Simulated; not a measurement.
An input:

```yaml
crystal:
  lattice:
    - [-2.3783518416, 2.3783518416, 1.2985801055]
    - [2.3783518416, -2.3783518416, 1.2985801055]
    - [2.3783518416, 2.3783518416, -1.2985801055]
  atoms:
    - { symbol: Os, position: [0.0, 0.0, 0.0] }
    - { symbol: Os, position: [0.75, 0.25, 0.5] }
hamiltonian:
  xc: r2scan
  pseudopotentials:
    kind: paw
    paw:
      Os: "pseudopotentials/Os.paw"
basis:
  ecutwfc: 500
  fft_grid_basis: typed
kpoints:
  mp_grid: { grid: [14, 14, 9], shift: [0, 0, 0] }
magnetization:
  spin_polarized: false
scf:
  occupations: { method: fermi_dirac, width: 0.1 }
relax:
  max_steps: 60
  f_tol: 0.01
  cell: {}
```

Terminal output

```
Warning: crystal.symmetry: narrowed to the stabiliser of the k-point mesh — unitary ops 16 → 4; excluded 12 operations that carry a point of the 14×14×9 mesh (shift [0, 0, 0]) off the mesh (the run samples exactly the mesh kpoints.mp_grid names, as under crystal.symmetry.detect: false, and its converged state has the mesh's symmetry, not the crystal's; ε∞, the Born charges and the force constants of a linear response (`dielectric:` by the response, `phonons.method: dfpt`) are averaged over those of the crystal's operations that the state keeps within a tolerance, where `mesh_tensors`, `unaveraged_element` or `gamma_mean_max_change_ev_ang2` stands beside them; a row that `dielectric.field_direction` solves alone is averaged likewise, with nothing beside; a Γ-centred mesh of equal divisions is mapped onto itself by every operation and keeps the whole group, as does a half-shifted one under kpoints.further_shifts: images)
Engine: dft, x86_64-unknown-linux-gnu
Pseudopotentials: kind: paw
Pseudopotential: Os, paw, valence charge 16, recommended cutoff 500 eV (meta_gga) 
Functional definition: r2SCAN
  parameter k0 = 0.174
  parameter k1 = 0.065
  parameter a1 = 4.9479
  exchange = r2scan_x(k0 = k0, k1 = k1, a1 = a1)
  correlation = r2scan_c
Crystal: 2 atoms, lattice volume = 29.382 Å³
Basis set: ecut = 500 eV, 765 PW (Γ), exchange–correlation on 108×108×108 points (64 copies of the dense FFT grid, shifted against one another)
Bands: 20, of which v1, the nominal top of the filled ones, is band 16 counted from 1 (15 counted from 0)
Symmetry: 4 space group operations
k-points: 477 of 1764
Non-local potential: Os, projectors of the file, l = 0: 3, l = 1: 2, l = 2: 2, l = 3: 1
PAW form: soft (Blöchl's): semilocal exchange-correlation on the pseudo side does not see the compensation charge
PAW frozen core: Os, regenerated for the run's functional (the file was generated under x = pbe(κ = 0.804, μ = 0.2195149727645171), c = pbe(β = 0.06672455060314922))
PAW one-centre angular grid: Os, 590 points (default); XC on 160 Gauss nodes
Initial density: superposition of atomic densities (neutral atoms: chi_scale 0, normalization atom), corrected by the library's trained network
Initial wavefunctions: pseudopotential atomic-orbital guess
Functional: x = r2scan, c = r2scan; τ floored in thin density (d = 2e-4 eV/Å³)
SCF iter   1: F=—  HF=-22792.535402 eV  |F-HF|=—  |Δ(HF+E_count)|=         —  Δρ=1.06e-2  dr2=1.22e-2  dr2_τ=5.63e-2  ethr=1.77e-3  ⟨swp⟩=5.1  Hψ=88303  notcnv=0  defer=71
automatic band count: the SCF goes on with 24 bands, as 20 were too few: the levels above may hold too much charge
SCF iter   2: F=—  HF=-22792.598384 eV  |F-HF|=—  |Δ(HF+E_count)|=   6.30e-2  Δρ=6.90e-3  dr2=6.33e-3  dr2_τ=5.97e-4  ethr=3.82e-5  ⟨swp⟩=2.0  Hψ=22283  notcnv=0  defer=589
SCF iter   3: F=—  HF=-22792.600223 eV  |F-HF|=—  |Δ(HF+E_count)|=   1.84e-3  Δρ=1.47e-3  dr2=3.31e-4  dr2_τ=1.40e-4  ethr=1.98e-5  ⟨swp⟩=2.0  Hψ=14782  notcnv=0  defer=589
SCF iter   4: F=—  HF=-22792.600182 eV  |F-HF|=—  |Δ(HF+E_count)|=   4.11e-5  Δρ=3.70e-4  dr2=2.60e-5  dr2_τ=5.46e-6  ethr=1.03e-6  ⟨swp⟩=2.2  Hψ=16088  notcnv=0  defer=589
SCF iter   5: F=—  HF=-22792.600197 eV  |F-HF|=—  |Δ(HF+E_count)|=   1.50e-5  Δρ=1.52e-4  dr2=5.30e-6  dr2_τ=1.95e-7  ethr=8.12e-8  ⟨swp⟩=2.5  Hψ=14876  notcnv=0  defer=589
SCF iter   6: F=—  HF=-22792.600200 eV  |F-HF|=—  |Δ(HF+E_count)|=   3.11e-6  Δρ=5.41e-5  dr2=8.00e-7  dr2_τ=3.28e-8  ethr=1.66e-8  ⟨swp⟩=2.0  Hψ=14476  notcnv=0  defer=589
...
relax step  20: F+E_penalty+E_count = -22794.52431407 eV  Δ(F+E_penalty+E_count) = -7.697e-5 eV  max|allowed force component| = 1.690e-4 eV/Å  Δτ_max = 0.0002 Å  P = +0.011 GPa  Ω = 30.323 Å³  energy of the carried Pulay correction = -2.028e-5 eV  (4 SCF iters, dr2 threshold 2.00e-7 eV, accepted)
iter 1 solved again at ethr=3.02e-8 eV; its pass at ethr=3.10e-3 eV (dr2=9.67e-6 eV) is discarded
SCF iter   1: F=—  HF=-22794.524337 eV  |F-HF|=—  |Δ(HF+E_count)|=         —  Δρ=2.40e-5  dr2=8.53e-8  dr2_τ=1.98e-8  ethr=3.02e-8  ⟨swp⟩=4.0  Hψ=82380  notcnv=0
SCF iter   2: F=—  HF=-22794.524333 eV  |F-HF|=—  |Δ(HF+E_count)|=   3.90e-6  Δρ=1.27e-5  dr2=2.01e-8  dr2_τ=9.77e-9  ethr=2.67e-10  ⟨swp⟩=2.0  Hψ=15297  notcnv=0
SCF iter   3: F=—  HF=-22794.524333 eV  |F-HF|=—  |Δ(HF+E_count)|=   9.42e-8  Δρ=7.15e-6  dr2=4.88e-9  dr2_τ=2.61e-9  ethr=6.27e-11  ⟨swp⟩=2.0  Hψ=15031  notcnv=0
SCF iter   4: F=—  HF=-22794.524333 eV  |F-HF|=—  |Δ(HF+E_count)|=   4.03e-8  Δρ=1.85e-6  dr2=3.40e-10  dr2_τ=1.43e-10  ethr=1.52e-11  ⟨swp⟩=2.0  Hψ=15256  notcnv=0
SCF iter   5: F=-22794.524333 eV  HF=-22794.524333 eV  |F-HF|=3.27e-11  |Δ(HF+E_count)|=   2.37e-9  Δρ=2.50e-7  dr2=7.21e-12  dr2_τ=2.54e-12  ethr=1.00e-12  ⟨swp⟩=4.0  Hψ=51294  notcnv=0
SCF 21 converged in 5 iterations: F = -22794.524333 eV  dr2 = 7.21e-12
relax step  21: F+E_penalty+E_count = -22794.52433303 eV  Δ(F+E_penalty+E_count) = -1.896e-5 eV  max|allowed force component| = 2.311e-4 eV/Å  Δτ_max = 0.0000 Å  P = +0.011 GPa  Ω = 30.323 Å³  stress off target by 3.43e-2 GPa  SCF on the basis re-selected at this cell (its energy is not comparable with the rows above)  (5 SCF iters)
basis re-selected at this cell: Δ(F+E_penalty+E_count) = -1.896e-5 eV, ΔP = +0.000 GPa vs the last step (what re-selecting the basis moved, of the pressure what is left beyond the Pulay correction that the steps carried, after the strain that the cell walked since its last selection, with what the two solves' SCF thresholds leave and, on support functions, any second-order correction that the steps lacked; it is no measure of the basis error at this ecutwfc). This SCF's stress stands 3.43e-2 GPa from its target on what of the cell is left free (relax.cell.stress_tol is 5.00e-2 GPa) and its largest allowed force component is 2.31e-4 eV/Å (relax.f_tol is 1.00e-2 eV/Å): within both
SCF converged after 5 iterations
Free energy (F): -22794.524333 eV
Harris-Foulkes:  -22794.524333 eV  (|F-HF|=3.27e-11)
Internal energy: -22794.486819 eV  (E = F + TS)
E sigma→0 (E₀):  -22794.505576 eV
Entropy (-TS):   -0.037514 eV (-18.757 meV/atom)
Fermi energy:    23.396259 eV
--- Per-component energies (eV) ---
  E_band       = -235.707299
  E_kinetic    = 1125.415828
  E_local      = -1889.153312  (includes V_loc(G=0)·N_el)
  E_nonlocal   = -2.032932
  E_hartree    = 777.051427
  E_xc         = -505.147755
  E_vxc        = -627.097170  (∫ρ·V_xc dr)
  E_paw        = -18078.221093  (= ΣΔE_a)
  E_vpaw       = -433.571568  (= ΣTr[D̂ρ^β])
  E_aug_tail   = -0.000281  (compensation charges beyond the density's cutoff)
  E_vtau       = 36.629250  (kinetic-family band-sum trace: ∫τ·v_τ [+ j·A + Jᵃ·Aᵃ] dr)
  E_ewald      = -4221.628675
  E_core_change = -0.770026  (= ΣΔE_core)
  E_smearing   = -0.037514  (= −TS)
  E_closure    = 0.000000  (closes the sum)
  Σ components = -22794.524333   (vs F -22794.524333, Δ=0.00e0)
--- Forces (eV/Å), atoms counted from 1 ---
  atom   1  Os     0.00023115    -0.00023115    -0.00000000
  atom   2  Os    -0.00023115     0.00023115     0.00000000
  max |Σ_I F_I| component: 0.00e0 eV/Å
--- Stress (GPa, compression-positive) ---
        0.007790       0.005085      -0.012935
        0.005085       0.007790      -0.012935
       -0.012935      -0.012935       0.018596
  P = ⅓ Tr σ = 0.0114 GPa (0.114 kbar)
--- Relaxed structure (19 steps of the walk, 18 accepted, 2 SCFs on fresh bases) ---
  F+E_penalty+E_count = -22794.52433303 eV   max|allowed force component| = 2.311e-4 eV/Å   (the final SCF, on the basis selected at the relaxed cell)
  cell:  # Å, volume = 30.3226 Å³
    - [-3.0365085188122873, 2.6165579365302345, 1.354958399534641]
    - [2.6165579365302345, -3.0365085188122873, 1.354958399534641]
    - [2.30853309497197, 2.30853309497197, -2.124098660132536]
  atoms:
    - { symbol: Os, position: [-0.020695953051686006, 0.020695953051686, -3.469446951953614e-18] }
    - { symbol: Os, position: [0.770695953051686, 0.22930404694831405, 0.5] }
```

Command:

```sh
dft run input.yaml --threads 1 --pin off --max-ram 3584MiB --backend cpu --events-out ev --progress --plain --runs-dir out
```

On 1 thread of Intel(R) Xeon(R) Platinum 8259CL CPU @ 2.50GHz (Skylake/Cascade Lake) (shared host) this took about 870 s of wall time and 860 s of CPU time.
